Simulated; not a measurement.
Ag started on a Ga site in zincblende GaAs, 64 atoms, charge −1

All numbers come from an electronic-structure code (PAW, plane waves, no spin–orbit coupling) at the single k point (¼, ¼, ¼) without its symmetry partners. The atoms were relaxed with PBEsol in a fixed cell; other functionals are single points on those atoms unless said otherwise. The valence top and gap of the host come from its small cell on a dense mesh, with the band extrema sought between the mesh points, lined up by the mean potential, PBEsol gap 0.42 eV, r²SCAN gap 0.99 eV. The charge correction uses an assumed dielectric constant of 12.9.

Cell: a = 11.320 Å, b = 11.320 Å, c = 11.320 Å, α = 90.00°, β = 90.00°, γ = 90.00°.

Nearest atoms after relaxation, from the placed atom (for vacancies from the middle of the vacant sites): As at 2.47 Å, As at 2.50 Å, As at 2.50 Å, As at 2.50 Å.

Chemical potentials μ are those of reference phases of the elements at zero temperature by the same functional (the usual solids, diamond for C, grey Sn, and the molecules H2, N2, O2, F2, Cl2, Br2 and S8).

| functional | E(defect) − E(host) − Σ nμ + q·E_VBM (eV) | monopole (eV) | alignment (eV) | formation energy at E_F = VBM (eV) | moment (μB) | wall time, shared host |
| --- | --- | --- | --- | --- | --- | --- |
| PBEsol | 2.24 | 0.14 | -0.07 | 2.31 | 1.0 | 11 s on NVIDIA H100 (relaxation) |
| r²SCAN | 2.71 | 0.14 | -0.07 | 2.78 | 1.0 | 14 s on NVIDIA H100 |

(1) How does the monopole term follow by hand for this cubic cell?

r²SCAN one-electron levels near the gap (the ten most localised at most), from the host's valence top, not corrected for the charge's images:

```
level (eV)  spin  filling  atoms sharing it  element of the atom with most weight
     -0.01    up     1.00              21.2                                spread
      0.09    up     1.00              15.8                                    As
      0.16  down     0.89              14.2                                    As
      0.20  down     0.11              13.8                                    As
```

The charge may sit partly in a band of the host, at the cell's one k point and not at the band edge; then the formation energy is too high and the charge correction doesn't apply as it stands.

All elements are taken at their own reference at once; growth conditions shift these energies, within the limits that competing phases set.

One k point and a cell of this size can leave errors of several tenths of an eV in such numbers.

## Answers

(1) q²·α·e²/(4πε₀)/(2εL) with the Madelung constant α = 2.837 and e²/4πε₀ = 14.40 eV·Å: 1 × 2.837 × 14.40 / (2 × 12.9 × 11.320) = 0.14 eV.
